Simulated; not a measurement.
# H-SiSi-F chair bilayer (like faces together) in a perpendicular field, part 3 of 4

What dipole does a perpendicular field induce in the H-SiSi-F chair bilayer (like faces together), and does the gap follow? A positive field points along +c.

Plane-wave DFT, PBE-D3(BJ), built-in PAW (the session's first sound run).

So far, gap along the path (eV): step 3 (single point, field 0, start network) 1.52; step 5 (field -0.03 V/Å) 1.50; step 6 (field 0.15 V/Å) 1.38; step 7 (field 0.25 V/Å) 1.25; step 8 (field -0.25 V/Å) 1.24.

**9. Response, atoms held**

This step: plane-wave DFT, PBE-D3(BJ), built-in PAW; response to a field along the normal, atoms held.

The dipoles give the slope, and the difference of two potentials shows where the field is screened.

Numbers from this step:

| Item | Value |
| --- | --- |
| equivalent conductor thickness p/(ε₀AE) | 6.862 Å |
| distance between the outer atoms | 8.856 Å |

Table of dipole of the cell by applied field:

```
applied field (V/Å)  dipole of the cell (e·Å)
             -0.250                    -0.124
             -0.030                   -0.0141
              0.000                    9.1e-4
              0.030                    0.0159
              0.150                    0.0758
              0.250                     0.126
```

Local field over the applied field, running mean. From the potentials at -0.03 and 0.03 V/Å; running mean over 2.5 Å. The local field over applied field by z:

```
z (Å)  local field over applied field
  4.5                           1.000
  5.0                           1.000
  5.5                           1.000
  6.0                           0.998
  6.5                           0.993
  7.0                           0.972
  7.5                           0.913
  8.0                           0.819
  8.5                           0.710
  9.0                           0.596
  9.5                           0.450
 10.0                           0.305
 10.5                           0.224
 11.0                           0.190
 11.5                           0.177
 12.0                           0.239
 12.5                           0.349
 13.0                           0.409
 13.5                           0.417
 14.0                           0.399
 14.5                           0.319
 15.0                           0.212
 15.5                           0.177
 16.0                           0.199
 16.5                           0.241
 17.0                           0.342
 17.5                           0.495
 18.0                           0.631
 18.5                           0.742
 19.0                           0.849
 19.5                           0.934
 20.0                           0.981
 20.5                           0.995
 21.0                           0.999
 21.5                           1.000
 22.0                           1.000
 22.5                           1.000
```

Electrons, planar mean, per unit field. Table of induced electron density by z:

z (Å), induced electron density (e/Å³ per V/Å) and a bar from the least value:
```
      5.0    0.00000 ###############
      5.5    0.00000 ###############
      6.0    0.00000 ###############
      6.5    0.00002 ###############
      7.0    0.00009 ###############
      7.5    0.00040 ################
      8.0    0.00140 ####################
      8.5    0.00274 ##########################
      9.0    0.00116 ###################
      9.5    0.00012 ###############
     10.0    0.00124 ####################
     10.5    0.00371 ##############################
     11.0   -0.00003 ##############
     11.5   -0.00273 ###
     12.0   -0.00069 ############
     12.5   -0.00084 ###########
     13.0   -0.00187 #######
     13.5    0.00041 ################
     14.0    0.00194 #######################
     14.5    0.00046 ################
     15.0    0.00125 ####################
     15.5    0.00257 #########################
     16.0   -0.00139 #########
     16.5   -0.00350 
     17.0   -0.00037 #############
     17.5   -0.00083 ###########
     18.0   -0.00142 #########
     18.5   -0.00257 ####
     19.0   -0.00101 ##########
     19.5   -0.00027 #############
     20.0   -0.00006 ##############
     20.5   -0.00001 ###############
     21.0    0.00000 ###############
     21.5    0.00000 ###############
     22.0    0.00000 ###############
```

The smaller of the gaps on the path and on the k-mesh, counted as 0 under 0.03 eV. Table of gap by applied field:

```
applied field (V/Å)  gap (eV)
             -0.250      1.24
             -0.030      1.50
              0.000      1.52
              0.030      1.51
              0.150      1.38
              0.250      1.25
```

By hand: between -0.03 and 0.03 V/Å the dipole changes by 0.02994 e·Å, a slope of 0.4990 e·Å²/V. A perfect conductor of thickness t has p = ε₀AEt, so t = 180.95 × 0.4990 / 13.158 = 6.86 Å (e/ε₀ = 180.95 V·Å, A in Å²).

The induced dipole is that of a conductor 6.86 Å thick.

**10. Field on, atoms free, field 0.1 V/Å**

This step: plane-wave DFT, PBE-D3(BJ), built-in PAW.

Now the atoms may follow the field. A weak field makes forces of meV/Å to tens of meV/Å, so the force tolerance is set well below the usual one.

Input file input.yaml:

```yaml
crystal:
  lattice:
    - [3.8979528465, 0.0, 0.0]
    - [-1.9489764232, 3.3757261878, 0.0]
    - [0.0, 0.0, 26.8559381648]
  atoms:
    - { symbol: F, position: [0.6666666667, 0.3333333333, 0.335121415] }
    - { symbol: Si, position: [0.6666666667, 0.3333333333, 0.3954939689] }
    - { symbol: Si, position: [0.3333333333, 0.6666666667, 0.4219247195] }
    - { symbol: H, position: [0.3333333333, 0.6666666667, 0.4777834978] }
    - { symbol: F, position: [0.0, 0.0, 0.664878585] }
    - { symbol: Si, position: [0.0, 0.0, 0.604505222] }
    - { symbol: Si, position: [0.6666666667, 0.3333333333, 0.5780984591] }
    - { symbol: H, position: [0.6666666667, 0.3333333333, 0.5222339266] }
kpoints:
  mp_grid: { grid: [12, 12, 1] }
hamiltonian:
  xc: pbe
  dispersion: d3bj
scf:
  occupations: { method: fermi_dirac, width: 0.05 }
  convergence: { dr2_threshold: 1.0e-10 }
efield:
  axis: 3
  dipole_correction: true
  ramp_position: 0.9356
  ramp_width: 0.1288
  amplitude: 0.1
relax:
  f_tol: 0.001
  max_steps: 60
output:
  write_potential: true
  write_density: true
  volumetric_format: npy
```

Command:

```sh
dft run input.yaml --threads 4 --pin off --max-ram 6144MiB --backend cpu --events-out ev --progress --plain --runs-dir out
```

Numbers of over 12 decimals in the logs are rounded to 6 here.

The program printed:

```text
[...]
Crystal: 8 atoms, lattice volume = 353.382 Å³
Basis set: ecut = 420 eV, 7001 PW (Γ), exchange–correlation on 54×54×360 points (8 copies of the dense FFT grid, shifted against one another)
Bands: 24, of which v1, the nominal top of the filled ones, is band 16 counted from 1 (15 counted from 0)
Symmetry: 6 space group operations
[...]
k-points: 19 of 144 (time reversal used)
[...]
SCF iter   1: F=—  HF=-4195.657211 eV  |F-HF|=—  |Δ(HF+E_count)|=         —  Δρ=4.72e-2  dr2=6.74e0  ethr=3.10e-3  p=0.069 e·Å  D=3.53e-2 V/Å  ΔV_dip=-0.95 eV  dr2_dipole=9.24e-4  V_vac-E_F(+/−)=6.87/5.54 eV  ⟨swp⟩=9.2  Hψ=3095  notcnv=0  defer=1
[...]
SCF iter  14: F=-4193.787286 eV  HF=-4193.787286 eV  |F-HF|=7.28e-12  |Δ(HF+E_count)|=  4.18e-11  Δρ=8.76e-8  dr2=1.49e-11  ethr=1.00e-12  p=0.051 e·Å  D=2.60e-2 V/Å  ΔV_dip=-0.70 eV  dr2_dipole=1.01e-13  V_vac-E_F(+/−)=6.74/5.17 eV  ⟨swp⟩=7.1  Hψ=2196  notcnv=0
SCF 1 converged in 14 iterations: F = -4193.787286 eV  dr2 = 1.49e-11
[...]
relax step   1: F+E_penalty+E_count = -4193.78728605 eV  Δ(F+E_penalty+E_count) = +0.000e0 eV  max|allowed force component| = 5.620e-2 eV/Å  Δτ_max = 0.0000 Å  (14 SCF iters, accepted)
[...]
SCF iter   8: F=-4193.787355 eV  HF=-4193.787355 eV  |F-HF|=3.64e-12  |Δ(HF+E_count)|=  6.55e-11  Δρ=1.07e-7  dr2=1.45e-11  ethr=1.00e-12  p=0.052 e·Å  D=2.65e-2 V/Å  ΔV_dip=-0.71 eV  dr2_dipole=6.51e-14  V_vac-E_F(+/−)=6.74/5.18 eV  ⟨swp⟩=7.0  Hψ=2206  notcnv=0
SCF 2 converged in 8 iterations: F = -4193.787355 eV  dr2 = 1.45e-11
relax step   2: F+E_penalty+E_count = -4193.78735469 eV  Δ(F+E_penalty+E_count) = -6.864e-5 eV  max|allowed force component| = 3.586e-2 eV/Å  Δτ_max = 0.0008 Å  (8 SCF iters, accepted)
SCF iter   1: F=—  HF=-4193.787591 eV  |F-HF|=—  |Δ(HF+E_count)|=         —  Δρ=6.91e-5  dr2=1.39e-5  ethr=2.06e-7  p=0.052 e·Å  D=2.65e-2 V/Å  ΔV_dip=-0.71 eV  dr2_dipole=2.36e-6  V_vac-E_F(+/−)=6.74/5.17 eV  ⟨swp⟩=2.0  Hψ=1064  notcnv=0  defer=47
[...]
SCF iter   8: F=-4193.787395 eV  HF=-4193.787395 eV  |F-HF|=1.36e-11  |Δ(HF+E_count)|=  4.82e-11  Δρ=9.29e-8  dr2=1.59e-11  ethr=1.00e-12  p=0.053 e·Å  D=2.71e-2 V/Å  ΔV_dip=-0.73 eV  dr2_dipole=4.89e-14  V_vac-E_F(+/−)=6.73/5.18 eV  ⟨swp⟩=7.0  Hψ=2248  notcnv=0
SCF 3 converged in 8 iterations: F = -4193.787395 eV  dr2 = 1.59e-11
relax step   3: F+E_penalty+E_count = -4193.78739454 eV  Δ(F+E_penalty+E_count) = -3.985e-5 eV  max|allowed force component| = 1.513e-3 eV/Å  Δτ_max = 0.0007 Å  (8 SCF iters, accepted)
SCF iter   1: F=—  HF=-4193.787583 eV  |F-HF|=—  |Δ(HF+E_count)|=         —  Δρ=1.36e-5  dr2=2.82e-7  ethr=3.73e-8  p=0.053 e·Å  D=2.71e-2 V/Å  ΔV_dip=-0.73 eV  dr2_dipole=3.44e-14  V_vac-E_F(+/−)=6.73/5.18 eV  ⟨swp⟩=2.2  Hψ=977  notcnv=0  defer=47
[...]
SCF iter   7: F=-4193.787395 eV  HF=-4193.787395 eV  |F-HF|=9.09e-12  |Δ(HF+E_count)|=  3.64e-12  Δρ=6.41e-8  dr2=2.29e-11  ethr=1.00e-12  p=0.053 e·Å  D=2.71e-2 V/Å  ΔV_dip=-0.73 eV  dr2_dipole=4.14e-13  V_vac-E_F(+/−)=6.73/5.18 eV  ⟨swp⟩=7.2  Hψ=2215  notcnv=0
SCF 4 converged in 7 iterations: F = -4193.787395 eV  dr2 = 2.29e-11
relax step   4: F+E_penalty+E_count = -4193.78739477 eV  Δ(F+E_penalty+E_count) = -2.307e-7 eV  max|allowed force component| = 4.832e-4 eV/Å  Δτ_max = 0.0002 Å  (7 SCF iters, accepted)
[...]
the band table was solved once a step of the walk had ended and its energy, with any forces and stress, was formed, with the checks that follow a solve (3304 applications of the Hamiltonian). They found nothing against the state; the energy, forces and stress were not computed again (output.eigenvalues in the input reference)
[...]
SCF converged after 7 iterations
Free energy (F): -4193.787395 eV
[...]
Internal energy: -4193.787395 eV  (E = F + TS)
E sigma→0 (E₀):  -4193.787395 eV
Entropy (-TS):   -0.000000 eV (-0.000 meV/atom)
Fermi energy:    -2.331752 eV
Dipole field:    D = 0.027135 V/Å  (p = 0.052991 e·Å, saw-weighted, corrected)
Work function:   not extracted (applied field tilts the vacuum); planar V_es + V_field profile in the machine report
[...]
--- Forces (eV/Å), atoms counted from 1 ---
  atom   1  F      0.00000000     0.00000000     0.00033070
  atom   2  Si     0.00000000    -0.00000000     0.00024057
  atom   3  Si     0.00000000     0.00000000    -0.00048294
  atom   4  H      0.00000000     0.00000000    -0.00010066
  atom   5  F      0.00000000     0.00000000     0.00008115
  atom   6  Si    -0.00000000    -0.00000000     0.00011951
  atom   7  Si     0.00000000     0.00000000    -0.00016344
  atom   8  H      0.00000000     0.00000000    -0.00002295
  max |Σ_I F_I| component: 1.94e-6 eV/Å
--- Band table (eV; the first three rows and the last of 19) ---
  k-point 0: bands = [... 12 lower, -3.2082, -3.2082, -3.0746, -3.0746, -1.6351, -1.3655, 0.6504, 0.6504, ... 4 higher]
  k-point 1: bands = [... 12 lower, -3.8008, -3.6686, -3.3473, -3.2120, -1.2610, -1.0044, 0.5751, 0.6923, ... 4 higher]
  k-point 2: bands = [... 12 lower, -4.8121, -4.6049, -3.6610, -3.5229, -0.9667, -0.6884, 0.3946, 0.6164, ... 4 higher]
  k-point 18: bands = [... 12 lower, -6.1376, -6.0941, -5.8253, -5.7523, 0.3568, 0.4238, 1.3975, 1.9271, ... 4 higher]
--- Relaxed structure (4 steps of the walk, 4 accepted, 0 SCFs on fresh bases) ---
  F+E_penalty+E_count = -4193.78739477 eV   max|allowed force component| = 4.832e-4 eV/Å
  atoms:
    - { symbol: F, position: [0.666667, 0.333333, 0.335093] }
    - { symbol: Si, position: [0.666667, 0.333333, 0.395534] }
    - { symbol: Si, position: [0.333333, 0.666667, 0.421960] }
    - { symbol: H, position: [0.333333, 0.666667, 0.477795] }
    - { symbol: F, position: [1.732492613919829e-17, -9.254905952510574e-17, 0.664823] }
    - { symbol: Si, position: [1.735218253725609e-17, -9.251182659294339e-17, 0.604518] }
    - { symbol: Si, position: [0.666667, 0.333333, 0.578102] }
    - { symbol: H, position: [0.666667, 0.333333, 0.522215] }
```

Elapsed: 15 s, on 4 threads of Arm Neoverse V1, shared host; peak memory 0.59 GiB.

Hardly anything moved in the relaxation; the energy changed by under 0.2 meV an atom.

Numbers from this step:

- dipole along the normal: 0.05299 e·Å

The relaxation took 4 steps and lowered the energy by 1.1e-4 eV; the largest force on the free atoms ends at 4.8e-4 eV/Å.

The dipole is 0.0530 e·Å, and the gap on the mesh 1.439 eV.

**11. Relaxing in the field, field -0.1 V/Å**

The opposite sign, again from the field-free geometry; the difference of the two cancels what relaxes without a field.

Edit input.yaml of step 10 so:

```diff
@@ -27,3 +27,3 @@
   ramp_width: 0.1288
-  amplitude: 0.1
+  amplitude: -0.1
 relax:
```

The program printed:

```text
[...]
Crystal: 8 atoms, lattice volume = 353.382 Å³
Basis set: ecut = 420 eV, 7001 PW (Γ), exchange–correlation on 54×54×360 points (8 copies of the dense FFT grid, shifted against one another)
Bands: 24, of which v1, the nominal top of the filled ones, is band 16 counted from 1 (15 counted from 0)
Symmetry: 6 space group operations
[...]
- { symbol: Si, position: [0.666667, 0.333333, 0.395448] }
    - { symbol: Si, position: [0.333333, 0.666667, 0.421891] }
    - { symbol: H, position: [0.333333, 0.666667, 0.477773] }
    - { symbol: F, position: [1.7372649353200436e-17, -9.248386840242903e-17, 0.664942] }
    - { symbol: Si, position: [1.7344930655007956e-17, -9.25217328483195e-17, 0.604499] }
    - { symbol: Si, position: [0.666667, 0.333333, 0.578092] }
    - { symbol: H, position: [0.666667, 0.333333, 0.522250] }
[key lines of the parts left out:]
SCF converged after 6 iterations
Free energy (F): -4193.787212 eV
Fermi energy:    -2.324977 eV
Dipole field:    D = -0.026200 V/Å  (p = -0.051165 e·Å, saw-weighted, corrected)
```

The job ended after 15 s (4 threads; peak memory 0.59 GiB).

No atom moved by 0.005 Å in the relaxation.

Numbers from this step:

```
dipole along the normal : -0.05117 e·Å
```

The relaxation took 4 steps and lowered the energy by 1.1e-4 eV; the largest force on the free atoms ends at 4.6e-4 eV/Å.

The dipole is -0.0512 e·Å, and the gap on the mesh 1.431 eV.

**12. Response, atoms relaxed**

This step: plane-wave DFT, PBE-D3(BJ), built-in PAW; response to a field along the normal, atoms relaxed.

The same analysis on the two relaxed runs holds the ionic part too; their mesh is coarser, so small differences from the held value can come from that.

This step gave:

* equivalent conductor thickness p/(ε₀AE): 7.162 Å
* distance between the outer atoms: 8.857 Å

The dipole of the cell by applied field:

```
applied field (V/Å)  dipole of the cell (e·Å)
            -0.1000                   -0.0512
             0.1000                    0.0530
```

Local field over the applied field, running mean. From the potentials at -0.1 and 0.1 V/Å; running mean over 2.5 Å. Table of local field over applied field by z:

```
z (Å)  local field over applied field
    5                           1.000
    6                           0.998
    7                           0.962
    8                           0.830
    9                           0.611
   10                           0.225
   11                          0.0868
   12                           0.208
   13                           0.473
   14                           0.410
   15                           0.208
   16                           0.119
   17                           0.335
   18                           0.601
   19                           0.849
   20                           0.973
   21                           0.999
   22                           1.000
```

The induced electron density oscillates, so the rows of the table below give means over windows of 1 Å about each position, cut where the curve ends. Its maxima inside the range that stand out by 2 % of the span (Å: e/Å³ per V/Å): 8.7: 0.0109, 10.4: 9.7e-4, 12.2: 9.2e-4, 13.9: 0.00250, 15.4: 0.00231, 17.6: 0.0182. Its minima: 9.4: -0.00809, 11.6: -2.3e-4, 12.8: -9.8e-4, 14.6: -4.1e-4, 16.4: -0.00324, 18.2: -0.0225.

Electrons, planar mean, per unit field. The induced electron density by z; means over each step:

z (Å), induced electron density (e/Å³ per V/Å) and a bar from the least value:
```
        5     0.0000 ################
        6     0.0000 ################
        7     0.0002 #################
        8     0.0028 ########################
        9     0.0012 ####################
       10    -0.0018 ###########
       11     0.0002 #################
       12     0.0004 #################
       13    -0.0004 ###############
       14     0.0013 ####################
       15     0.0009 ###################
       16    -0.0008 ##############
       17     0.0049 ##############################
       18    -0.0059 
       19    -0.0028 #########
       20    -0.0001 ################
       21     0.0000 ################
       22     0.0000 ################
```

The induced dipole is that of a conductor 7.16 Å thick.

**13. Same geometry, cutoff 420 eV, functional LDA**

This step: plane-wave DFT, LDA, built-in PAW.

The geometry is kept and the functional is LDA; other changes against the main runs: SCF threshold 1.0e-10 → 1.0e-09 eV, k-mesh 18×18×1 → 6×6×1 and no dispersion term, which doesn't act on the electrons.

Edit input.yaml of step 11 so:

```diff
@@ -15,9 +15,8 @@
 kpoints:
-  mp_grid: { grid: [12, 12, 1] }
+  mp_grid: { grid: [6, 6, 1] }
 hamiltonian:
-  xc: pbe
-  dispersion: d3bj
+  xc: lda
 scf:
   occupations: { method: fermi_dirac, width: 0.05 }
-  convergence: { dr2_threshold: 1.0e-10 }
+  convergence: { dr2_threshold: 1.0e-09 }
 efield:
@@ -27,6 +26,3 @@
   ramp_width: 0.1288
-  amplitude: -0.1
-relax:
-  f_tol: 0.001
-  max_steps: 60
+  amplitude: 0.1
 output:
```

The program printed:

```text
[...]
Crystal: 8 atoms, lattice volume = 353.382 Å³
Basis set: ecut = 420 eV, 7001 PW (Γ)
Bands: 24, of which v1, the nominal top of the filled ones, is band 16 counted from 1 (15 counted from 0)
Symmetry: 6 space group operations
[...]
k-points: 7 of 36 (time reversal used)
[...]
SCF iter   1: F=—  HF=-4055.938922 eV  |F-HF|=—  |Δ(HF+E_count)|=         —  Δρ=4.38e-2  dr2=5.99e0  ethr=3.10e-3  p=0.069 e·Å  D=3.53e-2 V/Å  ΔV_dip=-0.95 eV  dr2_dipole=8.82e-4  V_vac-E_F(+/−)=7.07/5.75 eV  ⟨swp⟩=8.7  Hψ=1101  notcnv=0
[...]
SCF iter  12: F=-4054.009455 eV  HF=-4054.009455 eV  |F-HF|=9.55e-11  |Δ(HF+E_count)|=  5.59e-10  Δρ=3.80e-7  dr2=2.97e-10  ethr=3.13e-12  p=0.051 e·Å  D=2.63e-2 V/Å  ΔV_dip=-0.71 eV  dr2_dipole=6.24e-13  V_vac-E_F(+/−)=6.99/5.42 eV  ⟨swp⟩=12.9  Hψ=649  notcnv=0
SCF 1 converged in 12 iterations: F = -4054.009455 eV  dr2 = 2.97e-10
[...]
SCF converged after 12 iterations
Free energy (F): -4054.009455 eV
[...]
Internal energy: -4054.009455 eV  (E = F + TS)
E sigma→0 (E₀):  -4054.009455 eV
Entropy (-TS):   -0.000000 eV (-0.000 meV/atom)
Fermi energy:    -2.576826 eV
Dipole field:    D = 0.026283 V/Å  (p = 0.051329 e·Å, saw-weighted, corrected)
Work function:   not extracted (applied field tilts the vacuum); planar V_es + V_field profile in the machine report
[...]
--- Band table (eV; the first three rows and the last of 7) ---
  k-point 0: bands = [... 12 lower, -3.3963, -3.3963, -3.2673, -3.2673, -1.9244, -1.6492, 0.4079, 0.4079, ... 4 higher]
  k-point 1: bands = [... 12 lower, -5.0272, -4.8125, -3.8515, -3.7174, -1.2451, -0.9623, 0.0895, 0.3244, ... 4 higher]
  k-point 2: bands = [... 12 lower, -6.4736, -5.7413, -4.4563, -4.3175, -1.4252, -1.2598, -0.3797, 0.5309, ... 4 higher]
  k-point 6: bands = [... 12 lower, -6.3507, -6.3216, -5.9878, -5.9269, -0.0916, 0.0552, 0.9651, 1.5226, ... 4 higher]
```

Run time: 2.4 s. Hardware: 4 threads; peak memory 0.51 GiB; 8.9 s of CPU time.

This step gave:

* dipole along the normal: 0.05133 e·Å

The dipole is 0.0513 e·Å.

**14. Same geometry, cutoff 420 eV, functional LDA (run 2)**

The same run in the opposite field.

Edit input.yaml of step 13 so:

```diff
@@ -26,3 +26,3 @@
   ramp_width: 0.1288
-  amplitude: 0.1
+  amplitude: -0.1
 output:
```

The program printed:

```text
[...]
Crystal: 8 atoms, lattice volume = 353.382 Å³
Basis set: ecut = 420 eV, 7001 PW (Γ)
Bands: 24, of which v1, the nominal top of the filled ones, is band 16 counted from 1 (15 counted from 0)
Symmetry: 6 space group operations
[...]
k-points: 7 of 36 (time reversal used)
[...]
k-point 0: bands = [... 12 lower, -3.4062, -3.4062, -3.2576, -3.2576, -1.9199, -1.6553, 0.3906, 0.3906, ... 4 higher]
  k-point 1: bands = [... 12 lower, -5.0407, -4.8009, -3.8618, -3.7073, -1.2408, -0.9688, 0.0908, 0.3266, ... 4 higher]
  k-point 2: bands = [... 12 lower, -6.4841, -5.7352, -4.4669, -4.3070, -1.4339, -1.2487, -0.3769, 0.5124, ... 4 higher]
  k-point 6: bands = [... 12 lower, -6.4222, -6.1697, -6.1090, -5.8824, -0.1664, 0.1483, 0.9245, 1.5774, ... 4 higher]
[key lines of the parts left out:]
SCF converged after 13 iterations
Free energy (F): -4054.009280 eV
Fermi energy:    -2.570367 eV
Dipole field:    D = -0.025386 V/Å  (p = -0.049577 e·Å, saw-weighted, corrected)
```

It took 2.5 s on 4 threads; peak memory 0.51 GiB; 9.4 s of CPU time.

The dipole is -0.0496 e·Å.

**15. Response at this level**

This step: plane-wave DFT, LDA, built-in PAW; response to a field along the normal, atoms held.

The two signs of the field give the slope at this level.

This step gave:

```
equivalent conductor thickness p/(ε₀AE) : 6.938 Å
distance between the outer atoms        : 8.856 Å
```

The induced dipole is that of a conductor 6.94 Å thick.

(Part 3 of 4 ends here.)

[Logs are printed without paths, hosts, clocks, repeated set-up lines and the standing remarks that a program may print on its own settings, such as how far it seeks lower states.]

[Hosts, paths, dates, database ids (printed as entryN), source tags and the programs' standing remarks are cut or masked in the printed files.]

[Maps of the electrostatic potential energy from the program leave out the sawtooth potential of an applied field or a dipole correction, so their vacuum need not be flat; planar profiles and work functions include it.]
